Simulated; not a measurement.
Input

```yaml
crystal:
  lattice:
    - [-1.9443099529, 1.9443099529, 1.9443099529]
    - [1.9443099529, -1.9443099529, 1.9443099529]
    - [1.9443099529, 1.9443099529, -1.9443099529]
  atoms:
    - { symbol: Bi, position: [0.0, 0.0, 0.0] }
hamiltonian:
  xc: lda
  pseudopotentials:
    kind: paw
    paw:
      Bi: "pseudopotentials/Bi.paw"
basis:
  ecutwfc: 420
  fft_grid_basis: typed
kpoints:
  mp_grid: { grid: [13, 13, 13], shift: [0, 0, 0] }
magnetization:
  spin_polarized: false
scf:
  occupations: { method: fermi_dirac, width: 0.1 }
  lower_state_search: "off"
output:
  stress: true
```

Output

```
Warning: the record states the generating functional pbe (its physics header spells it `PBE`), which answers neither for hamiltonian.xc's functional nor for the lda family's — results may be inconsistent (PPs are generated against a specific XC)
Engine: dft, aarch64-unknown-linux-gnu
Pseudopotentials: kind: paw
Pseudopotential: Bi, paw, valence charge 15, recommended cutoff 420 eV (normal) 
Functional definition: SPW92
  exchange = slater_x
  correlation = pw_c
Crystal: 1 atoms, lattice volume = 29.401 Å³
Basis set: ecut = 420 eV, 603 PW (Γ)
Bands: 12, of which v1, the nominal top of the filled ones, is band 8 counted from 1 (7 counted from 0)
Symmetry: 48 space group operations
Space group: Im-3m (ITA 229), of the structure as read, at distance tolerance 3.1e-5 Å
k-points: 84 of 2197
Non-local potential: Bi, projectors of the file, l = 0: 2, l = 1: 2, l = 2: 2, l = 3: 2
PAW form: soft (Blöchl's): semilocal exchange-correlation on the pseudo side does not see the compensation charge
PAW frozen core: Bi, regenerated for the run's functional, and the local potential with it (the file was generated under x = pbe(κ = 0.804, μ = 0.2195149727645171), c = pbe(β = 0.06672455060314922))
PAW one-centre angular grid: Bi, 590 points (default); XC on 64 Gauss nodes
Initial density: superposition of atomic densities (neutral atoms: chi_scale 0, normalization atom), corrected by the library's trained network
Initial wavefunctions: pseudopotential atomic-orbital guess
Functional: x = slater, c = lda
SCF iter   1: F=—  HF=-12085.777844 eV  |F-HF|=—  |Δ(HF+E_count)|=         —  Δρ=3.32e-3  dr2=1.67e-3  ethr=1.77e-3  ⟨swp⟩=5.1  Hψ=5762  notcnv=0
SCF iter   2: F=—  HF=-12085.777085 eV  |F-HF|=—  |Δ(HF+E_count)|=   7.59e-4  Δρ=2.03e-3  dr2=6.50e-4  ethr=1.12e-5  ⟨swp⟩=2.4  Hψ=2149  notcnv=0
SCF iter   3: F=—  HF=-12085.776955 eV  |F-HF|=—  |Δ(HF+E_count)|=   1.29e-4  Δρ=4.81e-4  dr2=6.38e-5  ethr=4.33e-6  ⟨swp⟩=2.1  Hψ=1474  notcnv=0
SCF iter   4: F=—  HF=-12085.776931 eV  |F-HF|=—  |Δ(HF+E_count)|=   2.40e-5  Δρ=2.46e-4  dr2=2.07e-5  ethr=4.25e-7  ⟨swp⟩=2.8  Hψ=1601  notcnv=0
SCF iter   5: F=—  HF=-12085.776923 eV  |F-HF|=—  |Δ(HF+E_count)|=   8.27e-6  Δρ=5.48e-5  dr2=1.01e-6  ethr=1.38e-7  ⟨swp⟩=2.8  Hψ=1688  notcnv=0
SCF iter   6: F=-12085.776923 eV  HF=-12085.776923 eV  |F-HF|=7.08e-8  |Δ(HF+E_count)|=   4.16e-7  Δρ=1.67e-5  dr2=6.79e-8  ethr=6.67e-10  ⟨swp⟩=3.9  Hψ=4219  notcnv=0
SCF 1 converged in 6 iterations: F = -12085.776923 eV  dr2 = 6.79e-8
SCF converged after 6 iterations
Free energy (F): -12085.776923 eV
Harris-Foulkes:  -12085.776923 eV  (|F-HF|=7.08e-8)
Internal energy: -12085.754464 eV  (E = F + TS)
E sigma→0 (E₀):  -12085.765693 eV
Entropy (-TS):   -0.022459 eV (-22.459 meV/atom)
Fermi energy:    12.299403 eV
--- Per-component energies (eV) ---
  E_band       = -72.953546
  E_kinetic    = 303.947974
  E_local      = -1360.698297  (includes V_loc(G=0)·N_el)
  E_nonlocal   = 563.693828
  E_hartree    = 427.272327
  E_xc         = -151.214481
  E_vxc        = -145.548091  (∫ρ·V_xc dr)
  E_paw        = -10352.682184  (= ΣΔE_a)
  E_vpaw       = -288.882906  (= ΣTr[D̂ρ^β])
  E_aug_tail   = -0.000530  (compensation charges beyond the density's cutoff)
  E_ewald      = -1516.068216
  E_core_change = -0.004885  (= ΣΔE_core)
  E_smearing   = -0.022459  (= −TS)
  E_closure    = -0.000000  (closes the sum)
  Σ components = -12085.776923   (vs F -12085.776923, Δ=0.00e0)
--- Stress (GPa, compression-positive) ---
       -0.012056       0.000000       0.000000
       -0.000000      -0.012056      -0.000000
        0.000000      -0.000000      -0.012056
  P = ⅓ Tr σ = -0.0121 GPa (-0.121 kbar)
```

The run behind this needed 0.96 s of wall time on 2 threads (processor not recorded). The program was a development build.
